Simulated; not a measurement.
Level of theory: DFT PBE, scalar-relativistic, plane waves, PAW. All cells share a 420 eV cutoff and Γ-centred k meshes spaced at most about 0.3 Å⁻¹ (about 0.25 or finer for metals, 2π included). No spin polarisation.

These are static total energies at zero pressure.

Question: Order these relaxed structures of Zr2Ta3O2 by energy, lowest first, with the energy over the lowest of them.
A.

```xyz
7
Lattice="3.0758 0.0000 0.0000 -1.5379 2.6637 0.0000 0.0000 0.0000 13.2112" Properties=species:S:1:pos:R:3 pbc="T T T"
Zr    1.5379    0.8879    5.3301
Zr    0.0000    1.7758    7.8811
Ta    0.0000    1.7758    2.4264
Ta    1.5379    0.8879   10.7848
Ta    0.0000    0.0000    0.0000
O     0.0000    0.0000    3.8232
O     0.0000    0.0000    9.3880
```

B.

```xyz
7
Lattice="-1.6275 1.6275 9.9068 1.6275 -1.6275 9.9068 1.6275 1.6275 -9.9068" Properties=species:S:1:pos:R:3 pbc="T T T"
Zr    0.0000    0.0000   16.2378
Zr    0.0000    0.0000    3.5758
Ta    0.0000    0.0000   11.5173
Ta    0.0000    0.0000    8.2964
Ta    0.0000    0.0000    0.0000
O     0.0000    0.0000   13.8727
O     0.0000    0.0000    5.9410
```

Answer: B (0 meV/atom), A (349 meV/atom). Forms: B I4/mmm; A P-3m1. Counting Ta or Zr atoms around O (for each partner element, those within 1.25 times its shortest distance or 1.15 times the sum of covalent radii, where it is the nearest in units of that sum or under 1.3): B has O 6; A has O 6. Both come from invented guesses.

Spin–orbit coupling, which can matter for Ta, is left out. In I4/mmm, P-3m1 an odd number of electrons in the primitive cell allows no gap without spin; a larger cell or a magnetic state could open one. A magnetic state wasn't ruled out in cells without spin, among them I4/mmm, P-3m1. Cells relaxed within their symmetry can be saddle points. Some candidate types were left out of the draw beforehand, so a known form may be missing.
